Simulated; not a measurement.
Structures of SiF2: which is lowest?

Plane-wave DFT with scalar-relativistic PAW potentials, cutoff 420 eV, Γ-centred meshes chosen by cell and gap, Gaussian smearing with energies taken to zero width. Every cell was relaxed (cell and atoms) in a run of its own, within the symmetry of its start. Functional: PBE.

Relaxed structures (starts from databases or built by putting these elements on another compound's sites):
A. P4/nmm, 6 atoms in the computed cell, a = 4.693 Å, c = 5.296 Å; sites (symmetry × multiplicity) Si 4mm × 2, F -4m2 × 2 + 4mm × 2; start: built
B. P1, 6 atoms in the computed cell, a = 5.014 Å, b = 5.058 Å, c = 5.108 Å, α = 90.0°, β = 89.3°, γ = 83.2°; sites (symmetry × multiplicity) Si 1 × 1 + 1 × 1, F 1 × 1 + 1 × 1 + 1 × 1 + 1 × 1; start: built
C. P4_2/mnm, 6 atoms in the computed cell, a = 5.074 Å, c = 3.494 Å; sites (symmetry × multiplicity) Si m.mm × 2, F m.2m × 4; start: built

Q: Rank them by energy. Could pressure change the order?

A:
| structure | group | E − E(lowest) (meV/atom) | V (Å³/atom) | gap on mesh (eV) |
| --- | --- | --- | --- | --- |
| B | P1 | 0.0 | 21.44 | 2.33 |
| A | P4/nmm | 365 | 19.44 | 2.28 |
| C | P4_2/mnm | 590 | 14.99 | 1.79 |

B is lowest, 365 meV/atom under A. C is denser by 6.45 Å³/atom, so pressure favours it: ΔE/ΔV, with ΔE in eV and 1 eV/Å³ = 160.2 GPa, gives about 15 GPa for equal enthalpy if both cells were rigid, a rough figure since the two compress differently. Without a dispersion term the weakly bound lowest cell is too large, so ΔV and this pressure are artefacts in part: a slight pressure closes the gap between layers first. Other structures may lie lower than all of these, and vibrations aren't counted.

Timing: 3 timed runs behind this (PBE cell relaxation; inputs of 6 atoms) needed 33 to 98 s of wall time each, on one thread of Intel Xeon 6975P-C (Granite Rapids). Launch command: `dft run input.yaml --threads 1 --pin off --max-ram 2560MiB --backend cpu --events-out ev --progress --plain --runs-dir out`. The hosts were shared, and the program was a development build.
